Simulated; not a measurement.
Theory: DFT PBE, scalar-relativistic, plane waves, PAW. Settings: cutoff 420 eV, Γ-centred meshes spaced at most about 0.3 Å⁻¹, and about 0.25 Å⁻¹ or finer for metals (2π included), Gaussian smearing. Spin is collinear in cells that carry moments; the others ran without spin or lost their moments.

Each guess is relaxed in cell and atoms at zero pressure, on a coarse mesh first where it starts far from rest and then on a converged one. The steps can't lower the symmetry of the start, but it can rise. Energies are static (0 K, no zero-point motion).

Two unrelaxed guesses for NbSnS₄:

A.

Space group P-6m2 (No. 187). a = 5.903 Å, b = 5.903 Å, c = 4.688 Å, α = 90.00°, β = 90.00°, γ = 120.00°
```
atom  site  symmetry       x       y       z
  Nb    1a      -6m2  0.0000  0.0000  0.0000
  Sn    1e      -6m2  0.6667  0.3333  0.0000
   S    1c      -6m2  0.3333  0.6667  0.0000
   S    3k       mm2  0.6756  0.8378  0.5000
```

B.

Space group F-43m (No. 216). a = 7.952 Å, b = 7.952 Å, c = 7.952 Å, α = 90.00°, β = 90.00°, γ = 90.00°
```tsv
atom	site	symmetry	x	y	z
Nb	4c	-43m	0.2500	0.2500	0.2500
Sn	4a	-43m	0.0000	0.0000	0.0000
S	16e	.3m	0.1259	0.3741	0.8741
```

**Question.** Where do they end, and which end is lower?

**Answer.** A ends lower, by 0.52 eV/atom. A: P-6m2 at 23.6 Å³/atom → P-6m2 at 18.4 Å³/atom; B: F-43m at 21.0 Å³/atom → F-43m at 17.8 Å³/atom. Counting S atoms around Nb and Sn (those within 1.25 times the shortest such distance or 1.15 times the sum of covalent radii, 1.27 where that leaves under three; a plus sign parts nearer from farther groups; the shortest distance is added where it exceeds 1.18 times the sum of covalent radii), the end of A has Nb 6+3, Sn 3+12 from 3.1 Å and the end of B has Nb 12, Sn 12 from 3.1 Å. End of A. Conventional cell: a = 5.313 Å, c = 4.516 Å. Nb is surrounded by 6 S at 2.69 Å, 3 S at 3.07 Å and 3 Sn at 3.07 Å; Sn has 3 S at 3.07 Å, 3 Nb at 3.07 Å and 12 S at 3.49 Å; around S on a site of symmetry -6m2 lie 6 S at 2.78 Å, 3 Sn at 3.07 Å and 3 Nb at 3.07 Å; 1 more site not described. End of B. Conventional cell: a = 7.533 Å. Nb is surrounded by 12 S at 3.12 Å and 4 Sn at 3.26 Å; around Sn lie 12 S at 3.13 Å and 4 Nb at 3.26 Å; S has 6 S at 2.61–2.72 Å, 3 Nb at 3.12 Å and 3 Sn at 3.13 Å.

Ends held by symmetry can be saddle points. Neither end is the lowest form computed: that has Nb and Sn ordered on fluorite sites, space group R-3m (No. 166) and lies 0.79 eV/atom below the better end. Even the lowest of the cells shown lies +0.33 eV/atom against the elements. In P-6m2 an odd number of electrons in the primitive cell allows no gap without spin; a larger cell or a magnetic state could open one. A magnetic state wasn't ruled out in cells without spin, among them P-6m2. Another magnetic order may lie lower. Some structure types and database cells were kept out of the candidates from the start, so a known form may be missing.
